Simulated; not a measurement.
# Electron scattering at the Σ3 (112) boundary in fcc Ag with P (substitutional)

How much does the Σ3 (112) boundary in fcc Ag with P (substitutional) reflect electrons?

Main program and level: unnamed code; plane-wave DFT, PBE, PAW files; relaxation of a bicrystal slab with its lowest layers held; PAW set soft_1, in the first sound run; inputs show where later runs differ.

**1. The starting structure**

The cell holds 23 atoms: 22 Ag and 1 P. Cell: a = 2.889 Å, b = 7.078 Å, c = 30.184 Å, α = 90.0°, β = 90.0°, γ = 90.0°. It derives from Ag. built on the (1 1 2) plane; 2 overlapping atoms removed and the grains opened by 0 Å. Vacuum lies along c.

**2. Relaxing the bicrystal**

The boundary is built by mirroring the lower grain in the boundary plane and removing any atoms that overlap; then the P is put in at the boundary. A thin bicrystal slab is relaxed first, with the lowest layers held and the upper grain free to shift and open.

Input file input.yaml:

```yaml
crystal:
  lattice:
    - [2.8893797293, 0.0, 0.0]
    - [0.0, 7.0775060099, 0.0]
    - [0.0, 0.0, 30.1841178906]
  atoms:
    - { symbol: Ag, position: [2.0e-10, 0.3333333334, 0.1656500289] }
    - { symbol: Ag, position: [0.5000000002, 0.0, 0.1932835044] }
    - { symbol: Ag, position: [1.0e-10, 0.6666666667, 0.2209169799] }
    - { symbol: Ag, position: [0.5000000001, 0.3333333334, 0.2485504554] }
    - { symbol: Ag, position: [1.0e-10, 0.0, 0.2761839309] }
    - { symbol: Ag, position: [0.5000000001, 0.6666666667, 0.3038174064] }
    - { symbol: Ag, position: [1.0e-10, 0.3333333334, 0.3314508819] }
    - { symbol: Ag, position: [0.5000000001, 0.0, 0.3590843574] }
    - { symbol: Ag, position: [0.0, 0.6666666667, 0.3867178329] }
    - { symbol: Ag, position: [0.5, 0.3333333333, 0.4143513084] }
    - { symbol: P, position: [0.0, 0.0, 0.4419847839] }
    - { symbol: Ag, position: [0.0, 0.6666666667, 0.4972517349] }
    - { symbol: Ag, position: [0.5000000001, 0.0, 0.5248852104] }
    - { symbol: Ag, position: [1.0e-10, 0.3333333334, 0.5525186859] }
    - { symbol: Ag, position: [0.5000000001, 0.6666666667, 0.5801521614] }
    - { symbol: Ag, position: [1.0e-10, 0.0, 0.6077856369] }
    - { symbol: Ag, position: [0.5000000001, 0.3333333334, 0.6354191124] }
    - { symbol: Ag, position: [1.0e-10, 0.6666666667, 0.6630525879] }
    - { symbol: Ag, position: [0.5000000002, 0.0, 0.6906860634] }
    - { symbol: Ag, position: [2.0e-10, 0.3333333334, 0.7183195389] }
    - { symbol: Ag, position: [0.5000000002, 0.6666666667, 0.7459530144] }
    - { symbol: Ag, position: [2.0e-10, 1.0e-10, 0.7735864899] }
    - { symbol: Ag, position: [0.5000000002, 0.3333333334, 0.8012199654] }
kpoints:
  mp_grid: { grid: [8, 4, 1] }
hamiltonian:
  xc: pbe
  pseudopotentials: { kind: paw, paw: { folder: soft_1 } }
scf:
  occupations: { method: fermi_dirac, width: 0.1 }
relax:
  f_tol: 0.03
  max_steps: 80
  constraints: [{ sites: [0, 1, 2, 3] }]
```

Command:

```sh
> dft run input.yaml --threads 4 --pin off --max-ram 15360MiB --backend cpu --events-out ev --progress --plain --runs-dir out
```

Numbers of over 12 decimals in the logs are rounded to 6 here.

Output:

```text
Engine: dft, aarch64-unknown-linux-gnu
Pseudopotentials: kind: paw
Pseudopotential: Ag, paw, valence charge 19, recommended cutoff 420 eV (normal), soft_1/Ag.paw
Pseudopotential: P, paw, valence charge 5, recommended cutoff 420 eV (normal), soft_1/P.paw
Functional definition: PBE
  parameter kappa = 0.804
  parameter beta = 0.066725
  exchange = pbe_x(kappa = kappa, mu = beta*pi^2/3)
  correlation = pbe_c(beta = beta)
Crystal: 23 atoms, lattice volume = 617.253 Å³
Basis set: ecut = 420 eV, 12043 PW (Γ), exchange–correlation on 40×96×432 points (8 copies of the dense FFT grid, shifted against one another)
Bands: 254, of which v1, the nominal top of the filled ones, is band 212 counted from 1 (211 counted from 0)
Symmetry: 2 space group operations
Space group: Pm (ITA 6), of the structure as read, at distance tolerance 8.5e-5 Å
k-points: 15 of 32 (time reversal used)
Non-local potential: Ag, projectors of the file, l = 0: 3, l = 1: 2, l = 2: 2, l = 3: 1
Non-local potential: P, projectors of the file, l = 0: 2, l = 1: 2, l = 2: 1
PAW form: soft (Blöchl's): semilocal exchange-correlation on the pseudo side does not see the compensation charge
PAW one-centre angular grid: Ag, 590 points (default); XC on 64 Gauss nodes
PAW one-centre angular grid: P, 110 points (default); XC on 64 Gauss nodes
Initial density: superposition of atomic densities (neutral atoms: chi_scale 0, normalization atom)
Initial wavefunctions: pseudopotential atomic-orbital guess
Functional: x = pbe(κ = 0.804, μ = 0.219515), c = pbe(β = 0.066725)
SCF iter   1: F=—  HF=-167750.673659 eV  |F-HF|=—  |Δ(HF+E_count)|=         —  Δρ=5.22e-2  dr2=2.31e1  ethr=3.10e-3  ⟨swp⟩=6.3  Hψ=14206  notcnv=0  defer=157
preconditioner: auto → LDOS  [metal: Δε(μ)=0.027 eV  Ē_g=9.027 eV  σ=0.100 eV  W_gap=0.07  n_scr=166 (ndim 8)  ℏωp=23.5 eV  f_vac=0.319  D(μ)=7.49/eV (n_scr^D=36)  β→1.0]
SCF iter   2: F=—  HF=-167753.245611 eV  |F-HF|=—  |Δ(HF+E_count)|=    2.57e0  Δρ=7.12e-2  dr2=2.65e1  ethr=3.10e-3  ⟨swp⟩=3.0  Hψ=7907  notcnv=0  defer=399
SCF iter   3: F=—  HF=-167745.455286 eV  |F-HF|=—  |Δ(HF+E_count)|=    7.79e0  Δρ=8.78e-3  dr2=5.01e-1  ethr=3.10e-3  ⟨swp⟩=2.4  Hψ=7153  notcnv=0  defer=394
SCF iter   4: F=—  HF=-167745.414703 eV  |F-HF|=—  |Δ(HF+E_count)|=   4.06e-2  Δρ=1.98e-3  dr2=3.36e-2  ethr=1.19e-4  ⟨swp⟩=2.0  Hψ=7630  notcnv=0  defer=394
SCF iter   5: F=—  HF=-167745.409755 eV  |F-HF|=—  |Δ(HF+E_count)|=   4.95e-3  Δρ=5.70e-4  dr2=1.95e-3  ethr=7.95e-6  ⟨swp⟩=2.0  Hψ=5722  notcnv=0  defer=394
SCF iter   6: F=—  HF=-167745.410135 eV  |F-HF|=—  |Δ(HF+E_count)|=   3.80e-4  Δρ=2.76e-4  dr2=5.79e-4  ethr=4.61e-7  ⟨swp⟩=2.5  Hψ=6460  notcnv=0  defer=394
SCF iter   7: F=—  HF=-167745.410251 eV  |F-HF|=—  |Δ(HF+E_count)|=   1.16e-4  Δρ=8.93e-5  dr2=8.18e-5  ethr=1.37e-7  ⟨swp⟩=2.1  Hψ=5223  notcnv=0  defer=394
SCF iter   8: F=-167745.410263 eV  HF=-167745.410264 eV  |F-HF|=1.09e-7  |Δ(HF+E_count)|=   1.27e-5  Δρ=1.92e-5  dr2=2.65e-6  ethr=5.32e-9  ⟨swp⟩=4.0  Hψ=11980  notcnv=0
SCF 1 converged in 8 iterations: F = -167745.410263 eV  dr2 = 2.65e-6
  greatest PAW one-centre occupation: 1.001 electrons in one spin orbital (limit 2), on the Ag atom at site 15 (counted from 0), in its partial waves of l = 0
relax step   1: F+E_penalty+E_count = -167745.41026343 eV  Δ(F+E_penalty+E_count) = +0.000e0 eV  max|allowed force component| = 6.464e-1 eV/Å  Δτ_max = 0.0000 Å  (8 SCF iters, dr2 threshold 2.25e-5 eV, accepted)
Initial density: handed on by an earlier stage of this run
Initial wavefunctions: those handed on with the density
iter 1 solved again at ethr=3.41e-5 eV; its pass at ethr=3.10e-3 eV (dr2=1.44e-1 eV) is discarded
SCF iter   1: F=—  HF=-167745.866736 eV  |F-HF|=—  |Δ(HF+E_count)|=         —  Δρ=4.29e-3  dr2=1.26e-1  ethr=3.41e-5  ⟨swp⟩=1.9  Hψ=13400  notcnv=0  defer=390
preconditioner: auto → LDOS  [metal: Δε(μ)=0.046 eV  Ē_g=9.416 eV  σ=0.100 eV  W_gap=0.11  n_scr=166 (ndim 8)  ℏωp=23.5 eV  f_vac=0.312  D(μ)=7.65/eV (n_scr^D=36)  β→1.0]
SCF iter   2: F=—  HF=-167745.861201 eV  |F-HF|=—  |Δ(HF+E_count)|=   5.53e-3  Δρ=3.31e-3  dr2=1.48e-1  ethr=2.97e-5  ⟨swp⟩=2.1  Hψ=6502  notcnv=0  defer=390
SCF iter   3: F=—  HF=-167745.832302 eV  |F-HF|=—  |Δ(HF+E_count)|=   2.89e-2  Δρ=4.54e-4  dr2=2.36e-3  ethr=2.97e-5  ⟨swp⟩=2.0  Hψ=5683  notcnv=0  defer=390
SCF iter   4: F=—  HF=-167745.832825 eV  |F-HF|=—  |Δ(HF+E_count)|=   5.23e-4  Δρ=3.98e-4  dr2=1.29e-3  ethr=5.57e-7  ⟨swp⟩=2.9  Hψ=7241  notcnv=0  defer=393
SCF iter   5: F=—  HF=-167745.832492 eV  |F-HF|=—  |Δ(HF+E_count)|=   3.34e-4  Δρ=6.16e-5  dr2=3.24e-5  ethr=3.06e-7  ⟨swp⟩=2.1  Hψ=5658  notcnv=0  defer=393
SCF iter   6: F=-167745.832492 eV  HF=-167745.832493 eV  |F-HF|=4.30e-7  |Δ(HF+E_count)|=   1.09e-6  Δρ=1.94e-5  dr2=2.53e-6  ethr=6.17e-9  ⟨swp⟩=4.0  Hψ=11919  notcnv=0
SCF 2 converged in 6 iterations: F = -167745.832492 eV  dr2 = 2.53e-6
relax step   2: F+E_penalty+E_count = -167745.83249231 eV  Δ(F+E_penalty+E_count) = -4.222e-1 eV  max|allowed force component| = 3.571e-1 eV/Å  Δτ_max = 0.1949 Å  (6 SCF iters, dr2 threshold 2.61e-5 eV, accepted)
SCF iter   1: F=—  HF=-167746.014514 eV  |F-HF|=—  |Δ(HF+E_count)|=         —  Δρ=4.01e-3  dr2=1.08e-1  ethr=2.30e-4  ⟨swp⟩=5.8  Hψ=9462  notcnv=0  defer=384
preconditioner: auto → LDOS  [metal: Δε(μ)=0.041 eV  Ē_g=9.415 eV  σ=0.100 eV  W_gap=0.10  n_scr=166 (ndim 8)  ℏωp=23.5 eV  f_vac=0.312  D(μ)=7.65/eV (n_scr^D=36)  β→1.0]
SCF iter   2: F=—  HF=-167746.004851 eV  |F-HF|=—  |Δ(HF+E_count)|=   9.66e-3  Δρ=3.13e-3  dr2=1.27e-1  ethr=2.54e-5  ⟨swp⟩=2.0  Hψ=7623  notcnv=0  defer=392
SCF iter   3: F=—  HF=-167745.980328 eV  |F-HF|=—  |Δ(HF+E_count)|=   2.45e-2  Δρ=3.56e-4  dr2=2.36e-3  ethr=2.54e-5  ⟨swp⟩=2.0  Hψ=5655  notcnv=0  defer=392
SCF iter   4: F=—  HF=-167745.980743 eV  |F-HF|=—  |Δ(HF+E_count)|=   4.15e-4  Δρ=3.56e-4  dr2=1.00e-3  ethr=5.59e-7  ⟨swp⟩=2.9  Hψ=7241  notcnv=0  defer=392
SCF iter   5: F=—  HF=-167745.980480 eV  |F-HF|=—  |Δ(HF+E_count)|=   2.63e-4  Δρ=5.46e-5  dr2=2.80e-5  ethr=2.37e-7  ⟨swp⟩=2.0  Hψ=6321  notcnv=0  defer=392
SCF iter   6: F=-167745.980478 eV  HF=-167745.980478 eV  |F-HF|=5.71e-8  |Δ(HF+E_count)|=   2.53e-6  Δρ=1.39e-5  dr2=1.08e-6  ethr=1.88e-9  ⟨swp⟩=4.6  Hψ=12536  notcnv=0
SCF 3 converged in 6 iterations: F = -167745.980478 eV  dr2 = 1.08e-6
  greatest PAW one-centre occupation: 1.001 electrons in one spin orbital (limit 2), on the Ag atom at site 12 (counted from 0), in its partial waves of l = 0
relax step   3: F+E_penalty+E_count = -167745.98047770 eV  Δ(F+E_penalty+E_count) = -1.480e-1 eV  max|allowed force component| = 2.325e-1 eV/Å  Δτ_max = 0.1950 Å  (6 SCF iters, dr2 threshold 7.97e-6 eV, accepted)
[...]
relax step   4: F+E_penalty+E_count = -167746.06425753 eV  Δ(F+E_penalty+E_count) = -8.378e-2 eV  max|allowed force component| = 7.971e-2 eV/Å  Δτ_max = 0.2000 Å  (6 SCF iters, dr2 threshold 1.65e-5 eV, accepted)
[...]
relax step   5: F+E_penalty+E_count = -167746.08273156 eV  Δ(F+E_penalty+E_count) = -1.847e-2 eV  max|allowed force component| = 3.083e-2 eV/Å  Δτ_max = 0.1219 Å  (8 SCF iters, accepted)
SCF iter   1: F=—  HF=-167746.092670 eV  |F-HF|=—  |Δ(HF+E_count)|=         —  Δρ=1.80e-3  dr2=2.51e-2  ethr=5.04e-5  ⟨swp⟩=4.3  Hψ=7923  notcnv=0  defer=402
preconditioner: auto → LDOS  [metal: Δε(μ)=0.032 eV  Ē_g=9.457 eV  σ=0.100 eV  W_gap=0.08  n_scr=166 (ndim 8)  ℏωp=23.5 eV  f_vac=0.321  D(μ)=7.45/eV (n_scr^D=36)  β→1.0]
SCF iter   2: F=—  HF=-167746.089630 eV  |F-HF|=—  |Δ(HF+E_count)|=   3.04e-3  Δρ=1.44e-3  dr2=1.95e-2  ethr=5.92e-6  ⟨swp⟩=2.1  Hψ=7169  notcnv=0  defer=402
SCF iter   3: F=—  HF=-167746.084703 eV  |F-HF|=—  |Δ(HF+E_count)|=   4.93e-3  Δρ=2.27e-4  dr2=5.99e-4  ethr=4.61e-6  ⟨swp⟩=2.0  Hψ=5786  notcnv=0  defer=402
SCF iter   4: F=—  HF=-167746.084657 eV  |F-HF|=—  |Δ(HF+E_count)|=   4.60e-5  Δρ=1.61e-4  dr2=2.03e-4  ethr=1.42e-7  ⟨swp⟩=3.0  Hψ=7775  notcnv=0  defer=402
SCF iter   5: F=—  HF=-167746.084581 eV  |F-HF|=—  |Δ(HF+E_count)|=   7.52e-5  Δρ=3.41e-5  dr2=2.02e-5  ethr=4.80e-8  ⟨swp⟩=2.0  Hψ=6271  notcnv=0  defer=402
SCF iter   6: F=—  HF=-167746.084960 eV  |F-HF|=—  |Δ(HF+E_count)|=   3.78e-4  Δρ=8.77e-6  dr2=1.32e-6  ethr=4.77e-9  ⟨swp⟩=2.1  Hψ=5276  notcnv=0  defer=402
SCF iter   7: F=—  HF=-167746.084960 eV  |F-HF|=—  |Δ(HF+E_count)|=   9.11e-8  Δρ=2.66e-6  dr2=2.32e-7  ethr=3.12e-10  ⟨swp⟩=2.0  Hψ=5379  notcnv=0  defer=402
SCF iter   8: F=-167746.084960 eV  HF=-167746.084960 eV  |F-HF|=1.06e-8  |Δ(HF+E_count)|=   2.83e-8  Δρ=9.06e-7  dr2=1.22e-8  ethr=2.36e-11  ⟨swp⟩=4.0  Hψ=12031  notcnv=0
SCF 6 converged in 8 iterations: F = -167746.084960 eV  dr2 = 1.22e-8
relax step   6: F+E_penalty+E_count = -167746.08495975 eV  Δ(F+E_penalty+E_count) = -2.228e-3 eV  max|allowed force component| = 1.278e-2 eV/Å  Δτ_max = 0.0533 Å  (8 SCF iters, accepted)
SCF converged after 8 iterations
Free energy (F): -167746.084960 eV
Harris-Foulkes:  -167746.084960 eV  (|F-HF|=1.06e-8)
Internal energy: -167745.842186 eV  (E = F + TS)
E sigma→0 (E₀):  -167745.963573 eV
Entropy (-TS):   -0.242774 eV (-10.555 meV/atom)
Fermi energy:    9.150337 eV
--- Per-component energies (eV) ---
  E_band       = -8509.071677
  E_kinetic    = 10351.823363
  E_local      = -483294.253905  (includes V_loc(G=0)·N_el)
  E_nonlocal   = 733.055611
  E_hartree    = 239598.947099
  E_xc         = -3564.154581
  E_vxc        = -4478.941572  (∫ρ·V_xc dr)
  E_paw        = -87581.593208  (= ΣΔE_a)
  E_vpaw       = -11018.618640  (= ΣTr[D̂ρ^β])
  E_aug_tail   = 0.008338  (compensation charges beyond the density's cutoff)
  E_ewald      = 156010.325098
  E_smearing   = -0.242774  (= −TS)
  E_closure    = 0.000000  (closes the sum)
  Σ components = -167746.084960   (vs F -167746.084960, Δ=0.00e0)
--- Forces (eV/Å), atoms counted from 1 ---
  atom   1  Ag    -0.00000000    -0.01228504     0.08171179
  atom   2  Ag    -0.00000000    -0.04320995    -0.02778587
  atom   3  Ag     0.00000000     0.08575005    -0.15290790
  atom   4  Ag     0.00000000    -0.02766482     0.10504128
  atom   5  Ag    -0.00000000     0.00231477    -0.00145217
  atom   6  Ag     0.00000000     0.00092323    -0.00577991
  atom   7  Ag    -0.00000000    -0.00395504     0.00209294
  atom   8  Ag     0.00000000     0.00511380    -0.00748445
  atom   9  Ag     0.00000000    -0.00992484     0.00972387
  atom  10  Ag    -0.00000000     0.01006247    -0.00901564
  atom  11  P      0.00000000    -0.01121937     0.00186516
  atom  12  Ag     0.00000000     0.01113989     0.00181369
  atom  13  Ag     0.00000000    -0.00506777     0.00774117
  atom  14  Ag     0.00000000     0.01278490     0.00702841
  atom  15  Ag     0.00000000    -0.00394165    -0.00901082
  atom  16  Ag     0.00000000    -0.00257937     0.00188823
  atom  17  Ag     0.00000000     0.00088894    -0.00160951
  atom  18  Ag    -0.00000000     0.00007149     0.00033307
  atom  19  Ag    -0.00000000    -0.00163674    -0.00187468
  atom  20  Ag     0.00000000     0.00005062    -0.00097488
  atom  21  Ag     0.00000000    -0.00214619    -0.00025871
  atom  22  Ag    -0.00000000    -0.00230390     0.00021482
  atom  23  Ag    -0.00000000    -0.00318099    -0.00131349
  max |Σ_I F_I| component: 1.55e-5 eV/Å
--- Relaxed structure (6 steps of the walk, 6 accepted, 0 SCFs on fresh bases) ---
  F+E_penalty+E_count = -167746.08495975 eV   max|allowed force component| = 1.278e-2 eV/Å
  atoms:
    - { symbol: Ag, position: [0.0, 0.333333, 0.1656500289] }
    - { symbol: Ag, position: [0.500000, 0.0, 0.1932835044] }
    - { symbol: Ag, position: [0, 0.666667, 0.2209169799] }
    - { symbol: Ag, position: [0.500000, 0.333333, 0.2485504554] }
    - { symbol: Ag, position: [-1.6738125385298392e-18, -0.0061549, 0.278723] }
    - { symbol: Ag, position: [0.500000, 0.654914, 0.306619] }
    - { symbol: Ag, position: [-3.495672430632994e-18, 0.320479, 0.335229] }
    - { symbol: Ag, position: [0.500000, -0.014147, 0.362966] }
    - { symbol: Ag, position: [-8.336211629567498e-18, 0.636013, 0.391192] }
    - { symbol: Ag, position: [0.500000, 0.315419, 0.437587] }
    - { symbol: P, position: [-4.378013770850234e-18, -0.016099, 0.437179] }
    - { symbol: Ag, position: [-9.078198787151412e-18, 0.633285, 0.482812] }
    - { symbol: Ag, position: [0.500000, -0.019869, 0.511166] }
    - { symbol: Ag, position: [-4.765284622441284e-18, 0.315811, 0.537684] }
    - { symbol: Ag, position: [0.500000, 0.649340, 0.568012] }
    - { symbol: Ag, position: [-3.301616063017719e-18, -0.012141, 0.595450] }
    - { symbol: Ag, position: [0.500000, 0.322322, 0.624300] }
    - { symbol: Ag, position: [-1.6168213946965172e-18, 0.660721, 0.653000] }
    - { symbol: Ag, position: [0.500000, -0.00426096, 0.680983] }
    - { symbol: Ag, position: [8.102909190263467e-19, 0.336313, 0.709031] }
    - { symbol: Ag, position: [0.500000, 0.671188, 0.739897] }
    - { symbol: Ag, position: [4.2742104562738373e-19, 0.0015717, 0.766631] }
    - { symbol: Ag, position: [0.500000, 0.334454, 0.791749] }
```

Elapsed: 6.8 min, on 4 threads of Arm Neoverse V1, shared host; peak memory 3.6 GiB; 27 min of CPU time.

Step by step:

| step | energy less that of the first step (eV) | largest force component (eV/Å) |
| --- | --- | --- |
| 1 | 0.0000 | 0.6464 |
| 2 | -0.4222 | 0.3571 |
| 3 | -0.5702 | 0.2325 |
| 4 | -0.6540 | 0.0797 |
| 5 | -0.6725 | 0.0308 |
| 6 | -0.6747 | 0.0128 |

Forces are held to the 2 operations that the run works with; a distortion that breaks them can't arise in this run.

The atoms that moved most (Å):

| atom | dx | dy | dz | length |
| --- | --- | --- | --- | --- |
| Ag10 | 0.000 | -0.127 | 0.701 | 0.713 |
| Ag12 | 0.000 | -0.236 | -0.436 | 0.496 |
| Ag14 | 0.000 | -0.124 | -0.448 | 0.465 |
| Ag13 | 0.000 | -0.141 | -0.414 | 0.437 |
| Ag15 | 0.000 | -0.123 | -0.366 | 0.386 |
| Ag16 | 0.000 | -0.086 | -0.372 | 0.382 |
| Ag17 | 0.000 | -0.078 | -0.336 | 0.345 |
| Ag18 | 0.000 | -0.042 | -0.303 | 0.306 |

Numbers from this step:

```yaml
free_energy: -167746.0850 eV
energy_at_zero_smearing: -167745.9636 eV
fermi_energy: 9.150 eV
```

The largest force component on a free atom ends at 0.013 eV/Å, under the tolerance of 0.03, after 6 steps.

(Continued in part 2 of 2.)

[Logs are printed without paths, hosts, clocks, repeated set-up lines and the standing remarks that a program may print on its own settings, such as how far it seeks lower states.]

[Hosts, paths, dates, database ids (printed as entryN), source tags and the programs' standing remarks are cut or masked in the printed files.]
